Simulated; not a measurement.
# Structures of AuBr3: which is lowest?

Plane-wave DFT with scalar-relativistic PAW potentials, cutoff 420 eV, Γ-centred meshes chosen by cell and gap, Gaussian smearing with energies taken to zero width. Every cell was relaxed (cell and atoms) in a run of its own, within the symmetry of its start. Functional: PBE.

Relaxed structures (starts from databases or built by putting these elements on another compound's sites):
A. Fm-3m, 4 atoms in the computed cell, a = 7.296 Å; sites (symmetry × multiplicity) Au m-3m × 4, Br -43m × 8 + m-3m × 4; start: built
B. P6_3/mmc, 8 atoms in the computed cell, a = 4.727 Å, c = 14.537 Å; sites (symmetry × multiplicity) Au -6m2 × 2, Br -6m2 × 2 + 3m. × 4; start: built
C. Pm-3m, 4 atoms in the computed cell, a = 5.273 Å; sites (symmetry × multiplicity) Au m-3m × 1, Br 4/mm.m × 3; start: built

Rank them by energy. Could pressure change the order?

```csv
structure,group,E − E(lowest) (meV/atom),V (Å³/atom),gap on mesh (eV)
B,P6_3/mmc,0.0,35.17,0.00
C,Pm-3m,19.5,36.66,0.00
A,Fm-3m,555,24.27,0.00
```

B is lowest, 20 meV/atom under C. A is denser by 10.89 Å³/atom, so pressure favours it: ΔE/ΔV, with ΔE in eV and 1 eV/Å³ = 160.2 GPa, gives about 8 GPa for equal enthalpy if both cells were rigid, a rough figure since the two compress differently. Without a dispersion term the weakly bound lowest cell is too large, so ΔV and this pressure are artefacts in part: a slight pressure closes the gap between layers first. Other structures may lie lower than all of these, and vibrations aren't counted.

Spin-orbit coupling is left out, which matters for the bands of heavy elements.

Time and hardware: 3 timed runs behind this (PBE cell relaxation; inputs of 4 to 8 atoms) took 11 to 93 s of wall time each, on one thread of Intel Xeon 6975P-C (Granite Rapids). Launch command: `dft run input.yaml --threads 1 --pin off --max-ram 2560MiB --backend cpu --events-out ev --progress --plain --runs-dir out`. The hosts were shared, and the program was a development build.
